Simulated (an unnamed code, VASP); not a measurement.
## MnO2 in VASP and in the unnamed code

Contents of INCAR:

```
SYSTEM = MnO2
ALGO = Fast
EDIFF = 1E-6
EDIFFG = -0.02
ENCUT = 900
GGA = PE
IBRION = 2
ISIF = 3
ISMEAR = -1
ISPIN = 2
LASPH = .True.
LCHARG = .False.
LMAXMIX = 4
LORBIT = 11
LREAL = .False.
LWAVE = .False.
MAGMOM = 4 0 0
NELM = 120
NSW = 40
PREC = Accurate
SIGMA = 0.05
```

KPOINTS

```
k-points
0
Gamma
  8 8 8
  0 0 0
```

Contents of POSCAR:

```
MnO2
1.0
    1.4178470700      0.8185943900      4.2866856900
   -1.4178470700      0.8185943900      4.2866856900
    0.0000000000     -1.6371887800      4.2866856900
Mn O
1 2
Direct
    0.0000000000      0.0000000000      0.0000000000
    0.2520000000      0.2520000000      0.2520000000
    0.7480000000      0.7480000000      0.7480000000
```

Contents of input.yaml:

```yaml
crystal:
  lattice:
    - [1.41784707, 0.81859439, 4.28668569]
    - [-1.41784707, 0.81859439, 4.28668569]
    - [0.0, -1.63718878, 4.28668569]
  atoms:
    - { symbol: Mn, position: [0.0, 0.0, 0.0], spin: 4.0 }
    - { symbol: O, position: [0.252, 0.252, 0.252] }
    - { symbol: O, position: [0.748, 0.748, 0.748] }
hamiltonian:
  xc: pbe
  pseudopotentials: { kind: paw }
magnetization:
  spin_polarized: true
kpoints:
  mp_grid: { grid: [8, 8, 8] }
scf:
  occupations: { method: fermi_dirac, width: 0.05 }
output:
  forces: true
  stress: true
  eigenvalues: true
  write_density: true
  write_potential: true
  elf: true
  volumetric_format: npy
relax:
  f_tol: 0.01
  max_steps: 40
  cell: { stress_tol: 0.05 }
```

The cell was built by a generator and needn't be a form met in nature.

Alike in both runs: task relaxation of cell and atoms; functional PBE; k mesh 8 × 8 × 8; occupations fermi-dirac, width 0.05 eV; collinear spin, ferromagnetic start.

|  | VASP | unnamed code |
| --- | --- | --- |
| version | VASP 6.6.1 | unnamed code |
| potentials or method | VASP PAW PBE potentials, release 64 (Mn_pv, O) | unnamed-code PAW |
| plane-wave cutoff (eV) | 900 | 420 |
| valence electrons in the cell | 25 | 27 |

```csv
,VASP,unnamed code,unnamed code less VASP
"gap on the k mesh at the Fermi level, each at its own relaxed structure (eV)",0.97,1.02,+0.053
net moment per atom (μB),1.00,1.00,0.000
size of the moment on the site where the two differ most (μB),2.86,2.52,-0.345
relaxed volume (Å³/atom),11.99,12.81,+0.825
relaxed cell length with the largest relative difference (Å),5.262,5.614,+0.3516
energy change over the relaxation (meV/atom),-82,-87,-5.4
```

Site moments also hang on the region over which each program counts them. One of these differences is far larger than is usual between the two programs; its cause wasn't traced. The two sets of potentials don't hold the same shells in valence.

Caveats: the volume moved by over 15 %; a cell with one magnetic atom can't hold antiferromagnetic order, which such compounds often take; the plane-wave basis is chosen anew once the cell has moved, so the energies of steps on either side of that aren't comparable (unnamed code); the pressure holds a Pulay correction of +0.7 GPa for the finite cutoff (unnamed code). A k mesh can miss the band edges. Expect the measured gap to be larger: semilocal functionals such as PBE lack the derivative discontinuity.

Time and hardware:

|  | VASP | unnamed code |
| --- | --- | --- |
| wall time | not given | 123 s |
| run on | 1 core | 2 threads |
| processor | Intel Xeon Platinum 8559C (Emerald Rapids) | Intel Xeon Platinum 8259CL (Skylake/Cascade Lake) |
| launch command | `mpirun -np 1 vasp_std > vasp.out` | `dft run input.yaml --threads 2 --pin off --max-ram 5632MiB --backend cpu --events-out ev --progress --plain --runs-dir out` |

Each run was timed once on a shared host, so it is rough. The unnamed code's time covers its whole relaxation, of 33 steps. The unnamed code was a development build. These times show the scale of the cost.
